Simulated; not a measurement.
Theory: DFT PBE, scalar-relativistic, plane waves, PAW. Settings: cutoff 420 eV, Γ-centred meshes spaced at most about 0.3 Å⁻¹, and about 0.25 Å⁻¹ or finer for metals (2π included), Gaussian smearing. Collinear spin in cells that started with moments and kept them past the coarse steps, no spin elsewhere.

Each of these unrelaxed guesses is relaxed in cell and atoms within its symmetry. A guess keeps its type if space group and coordination stay and the shape of the cell changes little (axis ratios within about 15 %, angles within 6°); the volume may change.

1. BeZn2Te3

Space group P-3m1 (No. 164). a = 4.044 Å, b = 4.044 Å, c = 9.905 Å, α = 90.00°, β = 90.00°, γ = 120.00°
```tsv
atom	site	symmetry	x	y	z
Be	1a	-3m.	0.0000	0.0000	0.0000
Zn	2d	3m.	0.3333	0.6667	0.6667
Te	2d	3m.	0.6667	0.3333	0.8333
Te	1b	-3m.	0.0000	0.0000	0.5000
```

2. Al3CrN4 (collinear spin from parallel moments)

Space group P-43m (No. 215). a = 4.636 Å, b = 4.636 Å, c = 4.636 Å, α = 90.00°, β = 90.00°, γ = 90.00°
```csv
atom,site,symmetry,x,y,z
Al,3d,-42.m,0.5000,0.0000,0.0000
Cr,1b,-43m,0.5000,0.5000,0.5000
N,4e,.3m,0.7500,0.2500,0.7500
```

3. Cu2Sn3

Space group P-3m1 (No. 164). a = 3.149 Å, b = 3.149 Å, c = 25.559 Å, α = 90.00°, β = 90.00°, γ = 120.00°
```csv
atom,site,symmetry,x,y,z
Cu,2d,3m.,0.3333,0.6667,0.0500
Cu,2d,3m.,0.3333,0.6667,0.2500
Sn,2d,3m.,0.3333,0.6667,0.8500
Sn,2d,3m.,0.3333,0.6667,0.4500
Sn,2d,3m.,0.3333,0.6667,0.6500
```

Problem. Which keep their type?

Solution. Guesses 1 and 2 keep their type.

```tsv
guess	kept	start group	end group	V start (Å³/atom)	V end	b/a and c/a, end over start	nearest neighbours start	nearest neighbours end
1	yes	P-3m1	P-3m1	23.4	22.4	1.00, 1.01	Be 6, Te 6, Zn 6	Be 6, Te 6, Zn 6
2	yes	P-43m	P-43m	12.5	10.9	1.00, 1.00	Al 4, Cr 4, N 4	Al 4, Cr 4, N 4
3	no	P-3m1	P-3m1	22.0	22.4	1.00, 0.65	Cu 12, Sn 12	Cu 6, Sn 3/7/12
```

Neighbours count within 15 % of an atom's shortest distance; end groups are read at 0.02 Å (0.05 Å in metals).

These runs have no spin–orbit coupling, which can matter for Te. The magnetic state reached may not be the lowest. Cells relaxed within their symmetry can be saddle points.

In counts of neighbours, a slash parts the counts of unlike sites.

Run times: 3 of the runs behind this (PBE cell relaxation; inputs of 6 to 10 atoms) took 2.8 to 24 min of wall time each, on one thread of AMD EPYC (Zen 3) or Intel Xeon at 2.5 GHz (Skylake/Cascade Lake). Launch command: `dft run input.yaml --threads 1 --pin off --max-ram 2560MiB --backend cpu --events-out ev --progress --plain --runs-dir out`. The hosts were shared, and the program was a development build.
